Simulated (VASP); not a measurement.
**VASP 6.6.1 run: CsI**

INCAR

```
ISMEAR = -5
LREAL = .FALSE.
ENCUT = 600
EDIFFG = -5E-3
SIGMA = 0.3
IBRION = 2
PREC = Accurate
LASPH = .TRUE.
NBANDS = 15
NELM = 79
LCHARG = .FALSE.
GGA = CA
NSW = 40
ISIF = 3
EDIFF = 1E-7
LWAVE = .FALSE.
```

KPOINTS

```
KPOINTS created by Atomic Simulation Environment
0
Gamma
6 6 6
0 0 0
```

POSCAR

```
Cs I
 1.0000000000000000
     4.6655041020277910    0.0000000000000000   -0.0000000000000000
     0.0000000000000000    4.6655041020277910    0.0000000000000000
    -0.0000000000000000    0.0000000000000000    4.6655041020277910
 Cs  I
   1   1
Cartesian
  0.0000000000000000 -0.0000000000000000 -0.0000000000000000
  2.3327520510138955  2.3327520510138955  2.3327520510138955
```

The recommended LDA PAW datasets give the neutral cell 16 valence electrons.

Command

```
mpirun -np 1 vasp_std
```

OSZICAR

```
N       E                     dE             d eps       ncg     rms          rms(c)
DAV:   1     0.902022580288E+02    0.90202E+02   -0.65497E+03   600   0.982E+02
DAV:   2     0.170652484990E+01   -0.88496E+02   -0.81138E+02   861   0.139E+02
DAV:   3    -0.612957786566E+01   -0.78361E+01   -0.78092E+01   796   0.476E+01
DAV:   4    -0.624247111411E+01   -0.11289E+00   -0.11288E+00   739   0.683E+00
DAV:   5    -0.624371118282E+01   -0.12401E-02   -0.12400E-02   831   0.673E-01    0.153E+00
DAV:   6    -0.611349589435E+01    0.13022E+00   -0.92855E-02   740   0.148E+00    0.103E+00
DAV:   7    -0.607967786629E+01    0.33818E-01   -0.72450E-02   747   0.129E+00    0.496E-01
DAV:   8    -0.607876974589E+01    0.90812E-03   -0.92066E-03   656   0.458E-01    0.647E-02
DAV:   9    -0.607856272643E+01    0.20702E-03   -0.63574E-04   803   0.136E-01    0.463E-02
DAV:  10    -0.607858847828E+01   -0.25752E-04   -0.11463E-04   691   0.500E-02    0.321E-02
...
DAV:   2    -0.618758528001E+01    0.51493E-05   -0.63830E-06   642   0.129E-02    0.528E-03
DAV:   3    -0.618758387912E+01    0.14009E-05   -0.41151E-06   621   0.977E-03    0.273E-03
DAV:   4    -0.618758387051E+01    0.86160E-08   -0.50787E-08   440   0.136E-03
  16 F= -.61875839E+01 E0= -.61875839E+01  d E =-.755907E-05
       N       E                     dE             d eps       ncg     rms          rms(c)
DAV:   1    -0.618761501342E+01   -0.31134E-04   -0.43939E-04   614   0.103E-01    0.230E-02
DAV:   2    -0.618759430614E+01    0.20707E-04   -0.25656E-05   628   0.259E-02    0.105E-02
DAV:   3    -0.618758867894E+01    0.56272E-05   -0.16532E-05   614   0.196E-02    0.553E-03
DAV:   4    -0.618758864770E+01    0.31238E-07   -0.22568E-07   698   0.272E-03
  17 F= -.61875886E+01 E0= -.61875886E+01  d E =-.123363E-04
```

From OUTCAR

```
k-points           NKPTS =     20   k-points in BZ     NKDIM =     20   number of bands    NBANDS=     15

   NELECT =      16.0000    total number of electrons

   dimension x,y,z NGX =    40 NGY =   40 NGZ =   40
   dimension x,y,z NGXF=    80 NGYF=   80 NGZF=   80

  energy-cutoff  :      600.00
  volume of cell :       85.76
      direct lattice vectors                 reciprocal lattice vectors
     4.409839512 -0.000000000  0.000000000     0.226765622 -0.000000000 -0.000000000
     0.000000000  4.409839512 -0.000000000     0.000000000  0.226765622 -0.000000000
     0.000000000  0.000000000  4.409839512    -0.000000000  0.000000000  0.226765622

 k-points in reciprocal lattice and weights: KPOINTS created by Atomic Simulation Env
   0.00000000  0.00000000  0.00000000       0.005
   0.16666667  0.00000000  0.00000000       0.028
   0.33333333  0.00000000  0.00000000       0.028
   0.50000000  0.00000000  0.00000000       0.014
   0.16666667  0.16666667  0.00000000       0.056
   0.33333333  0.16666667  0.00000000       0.111
   0.50000000  0.16666667  0.00000000       0.056
   0.33333333  0.33333333  0.00000000       0.056
   ...

 E-fermi :   1.4034

 k-point     1 :       0.0000    0.0000    0.0000
  band No.  band energies     occupation
      1     -18.8977      2.00000
      2      -9.5546      2.00000
      3      -5.5802      2.00000
      4      -5.5802      2.00000
      5      -5.5802      2.00000
      6       1.2751      2.00000
      7       1.2751      2.00000
      8       1.2751      2.00000
      9       5.1203      0.00000
     10       5.1203      0.00000
     11       5.2612      0.00000
     12       9.2367      0.00000
     13       9.2367      0.00000
     14       9.2367      0.00000
     15      11.7763      0.00000

 k-point     2 :       0.1667    0.0000    0.0000
  band No.  band energies     occupation
      1     -18.8874      2.00000
      2      -9.5645      2.00000
      3      -5.6307      2.00000
      4      -5.5552      2.00000
      5      -5.5552      2.00000
      6       0.6733      2.00000
      7       1.2126      2.00000
      8       1.2126      2.00000
      9       5.3017      0.00000
     10       5.7169      0.00000
     11       6.0683      0.00000
     12       9.1392      0.00000
     13       9.1392      0.00000
     14       9.3768      0.00000
     15      10.3646      0.00000

 k-point     3 :       0.3333    0.0000    0.0000
  band No.  band energies     occupation
      1     -18.8664      2.00000
      2      -9.5890      2.00000
      3      -5.7069      2.00000
      4      -5.5039      2.00000
      5      -5.5039      2.00000
      6      -0.1998      2.00000
      7       1.0834      2.00000
      8       1.0834      2.00000
      9       5.8037      0.00000
     10       7.0885      0.00000
     11       7.5506      0.00000
     12       8.7494      0.00000
     13       9.1989      0.00000
     14       9.1989      0.00000
     15       9.7302      0.00000

 ...

  Total       -0.0065864     -0.0065864     -0.0065864      0.0000000      0.0000000      0.0000000
  in kB       -0.1230520     -0.1230520     -0.1230520      0.0000000      0.0000000      0.0000000
  external PRESSURE =      -0.1230520 kB  Pullay stress =       0.0000000 kB

 POSITION                                       TOTAL-FORCE (eV/Angst)
 -----------------------------------------------------------------------------------
      0.00000      0.00000      0.00000        -0.000000     -0.000000     -0.000000
      2.20492      2.20492      2.20492         0.000000      0.000000      0.000000
 -----------------------------------------------------------------------------------
    total drift:                                0.000000      0.000000     -0.000000

  FREE ENERGIE OF THE ION-ELECTRON SYSTEM (eV)
  ---------------------------------------------------
  free  energy   TOTEN  =        -6.1875886477 eV

  energy  without entropy=       -6.1875886477  energy(sigma->0) =       -6.18758865
```

```json
{"ionic step": "1", "ΔE (meV/atom)": "0.0", "volume (Å³)": "101.55", "largest force (eV/Å)": "0.000", "pressure (GPa)": "-1.85", "electronic steps": "13"}
{"ionic step": "2", "ΔE (meV/atom)": "-39.9", "volume (Å³)": "93.20", "largest force (eV/Å)": "0.000", "pressure (GPa)": "-1.14", "electronic steps": "12"}
{"ionic step": "3", "ΔE (meV/atom)": "-54.3", "volume (Å³)": "86.60", "largest force (eV/Å)": "0.000", "pressure (GPa)": "-0.17", "electronic steps": "12"}
{"ionic step": "4", "ΔE (meV/atom)": "-54.5", "volume (Å³)": "85.56", "largest force (eV/Å)": "0.000", "pressure (GPa)": "0.03", "electronic steps": "8"}
{"ionic step": "5", "ΔE (meV/atom)": "-54.5", "volume (Å³)": "85.86", "largest force (eV/Å)": "0.000", "pressure (GPa)": "-0.03", "electronic steps": "7"}
{"ionic step": "6", "ΔE (meV/atom)": "-54.5", "volume (Å³)": "85.86", "largest force (eV/Å)": "0.000", "pressure (GPa)": "-0.04", "electronic steps": "2"}
{"ionic step": "7", "ΔE (meV/atom)": "-54.5", "volume (Å³)": "85.85", "largest force (eV/Å)": "0.000", "pressure (GPa)": "-0.03", "electronic steps": "3"}
{"ionic step": "11", "ΔE (meV/atom)": "-54.5", "volume (Å³)": "85.85", "largest force (eV/Å)": "0.000", "pressure (GPa)": "-0.03", "electronic steps": "2"}
{"ionic step": "12", "ΔE (meV/atom)": "-54.5", "volume (Å³)": "85.85", "largest force (eV/Å)": "0.000", "pressure (GPa)": "-0.03", "electronic steps": "2"}
{"ionic step": "13", "ΔE (meV/atom)": "-54.5", "volume (Å³)": "85.85", "largest force (eV/Å)": "0.000", "pressure (GPa)": "-0.04", "electronic steps": "2"}
{"ionic step": "14", "ΔE (meV/atom)": "-54.5", "volume (Å³)": "85.84", "largest force (eV/Å)": "0.000", "pressure (GPa)": "-0.03", "electronic steps": "3"}
{"ionic step": "15", "ΔE (meV/atom)": "-54.5", "volume (Å³)": "85.83", "largest force (eV/Å)": "0.000", "pressure (GPa)": "-0.03", "electronic steps": "4"}
{"ionic step": "16", "ΔE (meV/atom)": "-54.5", "volume (Å³)": "85.80", "largest force (eV/Å)": "0.000", "pressure (GPa)": "-0.02", "electronic steps": "4"}
{"ionic step": "17", "ΔE (meV/atom)": "-54.5", "volume (Å³)": "85.76", "largest force (eV/Å)": "0.000", "pressure (GPa)": "-0.01", "electronic steps": "4"}
```

It converged. Results: relaxed cell vector lengths 4.410, 4.410, 4.410 Å; relaxed cell volume 85.76 Å³.

 The volume moved far on the plane waves of the start cell, so a restart from CONTCAR is due.

On sound settings the LDA relaxation ends at 85.76 Å³.

The run took about 2.5 min on one core of a shared host (Intel Xeon Platinum 8488C) and held 0.22 GiB at most.
